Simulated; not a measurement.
Trial structures of AlAs3: starts and ends

All numbers below come from an electronic-structure code, DFT PBE, scalar-relativistic, plane waves, PAW. Settings: cutoff 420 eV, Γ-centred meshes spaced at most about 0.3 Å⁻¹, and about 0.25 Å⁻¹ or finer for metals (2π included), Gaussian smearing. No spin polarisation in the final relaxations.

Each guess was relaxed in cell and atoms at zero pressure, within the symmetry of its start. Temperature and zero-point effects are left out. Coordination counts As atoms around Al (those within 1.25 times the shortest such distance or 1.15 times the sum of covalent radii, 1.27 where that leaves under three; a plus sign parts nearer from farther groups; the shortest distance is added where it exceeds 1.18 times the sum of covalent radii).

```csv
guess,made from,start group,V start (Å³/atom),end group,V end (Å³/atom),coordination at the end,gap on mesh (eV),E over the lowest end (meV/atom)
1,PI3 type,P6_3,24.4,P6_322,21.9,Al 6,0,0
2,TbH3 type,Fm-3m,17.7,Fm-3m (BiF3 (D0_3)),18.6,Al 8+6 from 2.9 Å,0,152
3,random cell,Pm-3m,23.2,Pm-3m (ReO3),29.1,Al 6,0,559
4,random cell,Pm-3m,20.8,Pm-3m (Cu3Au (L1_2)),19.0,Al 12 from 3.0 Å,0,171
5,TlIn3 type,I4/mmm,21.9,?,?,?,?,?
6,Mo3Ir type,Pm-3n,20.0,Pm-3n (A15),18.9,Al 12 from 3.0 Å,0,238
```

Guess 5 as it starts:

```yaml
crystal:
  lattice:
    - [-2.25371, 2.25371, 4.32063]
    - [2.25371, -2.25371, 4.32063]
    - [2.25371, 2.25371, -4.32063]
  atoms:
    - { symbol: Al, position: [0.00000, 0.00000, 0.00000] }
    - { symbol: As, position: [0.75000, 0.25000, 0.50000] }
    - { symbol: As, position: [0.25000, 0.75000, 0.50000] }
    - { symbol: As, position: [0.50000, 0.50000, 0.00000] }
```

Question: Fill in the missing row: what does this guess relax into, and where does it rank?

Answer: It ends in the BiF3 (D0_3) type, space group Fm-3m (No. 225), with a = 6.663 Å, 18.5 Å³/atom and no gap. It lies 154 meV/atom over the lowest end, within the noise of guess 2 and below guess 4. Counting As atoms around Al, this end has Al 8+6 from 2.9 Å and the lowest (guess 1) has Al 6. The lowest (guess 1) holds As–As units of three or more atoms (shortest 2.51 Å); in this end the shortest As–As distance is 2.89 Å, near bonding range too.

```cif
data_structure
_symmetry_space_group_name_H-M 'P 1'
_symmetry_Int_Tables_number 1
_cell_length_a 4.7113
_cell_length_b 4.7113
_cell_length_c 4.7113
_cell_angle_alpha 60.000
_cell_angle_beta 60.000
_cell_angle_gamma 60.000
_cell_volume 73.95
loop_
_atom_site_label
_atom_site_type_symbol
_atom_site_fract_x
_atom_site_fract_y
_atom_site_fract_z
_atom_site_occupancy
Al1 Al 0.00000 0.00000 0.00000 1
As1 As 0.75000 0.75000 0.75000 1
As2 As 0.25000 0.25000 0.25000 1
As3 As 0.50000 0.50000 0.50000 1
```

The zero of energy is the elements' standard structures at the same level; no fitted shifts are applied.

Question: Is the lowest end bound against the elements?

Answer: No: its formation energy is +0.16 eV/atom. A positive value: parting into the elements would lower its energy.

The k mesh leaves some 4 meV/atom of noise in the energy of each metallic cell. The reference form of As is held partly by dispersion forces, which this level lacks. Cells relaxed within their symmetry can be saddle points. A lower structure may well exist outside this small set. Some structure types and database cells were kept out of the candidates from the start, so a known form may be missing.

Timing: 6 of the runs behind this (PBE cell relaxation; inputs of 4 to 8 atoms) took 34 s to 11 min of wall time each (median 82 s), on one thread of Arm Neoverse V1. Launch command: `dft run input.yaml --threads 1 --pin off --max-ram 2560MiB --backend cpu --events-out ev --progress --plain --runs-dir out`. The hosts were shared, so the times are rough. The program was a development build.
